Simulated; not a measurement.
CuF2: the effect of Hubbard term

CuF2:

```
CELL_PARAMETERS angstrom
2.93669 0.00000 0.00000
-1.46835 2.54325 0.00000
0.00000 0.00000 4.73749
ATOMIC_POSITIONS crystal
Cu 0.00000 0.00000 0.00000
F 0.33333 0.66667 0.25200
F 0.66667 0.33333 0.74800
```

The cell comes from a database or a generator and needn't be the stable form of this composition.

Alike in all runs:

| Item | Value |
| --- | --- |
| Program | unnamed code |
| Task | density of states |
| Functional | LDA |
| Potentials or basis | built-in PAW |
| Cutoff | 420 eV (not typed: the program's choice for these potentials) |
| k mesh | 10 × 10 × 6 |
| Occupations | fermi-dirac, width 0.05 eV |
| Spin | no spin polarisation |
| Hubbard projectors | ortho-atomic (the default) |
| Double counting | fll (the default) |

```tsv
Hubbard term	pressure (GPa)	largest force (eV/Å)
none	-9.5	1.47
Cu d U = 2 eV	-9.2	1.38
Cu d U = 3 eV	-9.0	1.33
Cu d U = 4 eV	-8.7	1.28
Cu d U = 5 eV	-8.3	1.22
Cu d U = 6 eV	-8.0	1.15
Cu d U = 8 eV	?	?
```

What does the run with Hubbard term Cu d U = 8 eV give?

Pressure -7.0 GPa; largest force 1.01 eV/Å.

Worked out: A parabola through the other rows of the pressure, of slope 0.518 GPa per eV there, extrapolates to -7.0 GPa, against the run's -7.0. A parabola through the other rows of the largest force, of slope -0.0765 eV/Å per eV there, extrapolates to 1.01 eV/Å, against the run's 1.01.

Caveats: an odd number of electrons without spin polarisation forces a metal; a magnetic or distorted state may lie lower; the run has no spin polarisation; the PAW data sets come from PBE, with cores solved anew for the run's functional, which leaves a small shift of forces and pressure; U without spin polarisation on a metal has little footing (some runs); semilocal functionals often make such compounds metallic where correlation or magnetic order opens a gap, which also shifts bond lengths (some runs).

Timing: 7 timed runs behind this (inputs of 3 atoms) took 3 to 6.1 s of wall time each (median 4.8 s), on 2 threads of AMD EPYC 7R43 (Zen 3). Launch command: `dft run input.yaml --threads 2 --pin off --max-ram 5632MiB --backend cpu --events-out ev --progress --plain --runs-dir out`. The hosts were shared, so the times are rough. The program was a development build.
